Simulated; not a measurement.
GeSe, DFT, PBE, all-electron PAW with datasets made for the crystal, scalar-relativistic, run on 1 thread of Arm Neoverse V1 on a shared host.

The structure comes from a relaxation in the same program, started in the zincblende type. Whether it is a known phase or the ground state wasn't checked. The listed cell was then made from it by scaling, straining or moving an atom.

Command: `dft run input.yaml --threads 1 --pin off --max-ram 2048MiB --backend cpu --events-out ev --progress --plain --runs-dir out`

```yaml
crystal:
  lattice:
    - [0.0, 3.1082148978, 3.1082148978]
    - [3.1082148978, 0.0, 3.1082148978]
    - [3.1082148978, 3.1082148978, 0.0]
  atoms:
    - { symbol: Ge, position: [0.0, 0.0, 0.0] }
    - { symbol: Se, position: [0.25, 0.25, 0.25] }
kpoints:
  mp_grid: { grid: [10, 10, 10] }
scf:
  occupations: { method: fermi_dirac, width: 0.08 }
hamiltonian:
  xc: pbe
  pseudopotentials: { kind: all_electron, datasets: crystal }
output:
  forces: true
  stress: true
  eigenvalues: true
  efg: { contact_densities: true }
```

**Question.** How large is the problem that the program sets up?

**Answer.** 47 irreducible k-points, 283 plane waves at Γ, 9 bands.

**Question.** Estimate the wall time.

**Answer.** 8 s of wall time for 9 SCF iterations. Times on shared machines scatter by tens of per cent.

**Question.** And the same cell and mesh by all-electron LAPW, asked for forces, stress, eigenvalues, on the same hardware?

**Answer.** 30 s.

**Question.** And the same cell and mesh by PAW (frozen-core files), asked for forces, stress, eigenvalues, efg, on the same hardware?

**Answer.** 6.7 s.
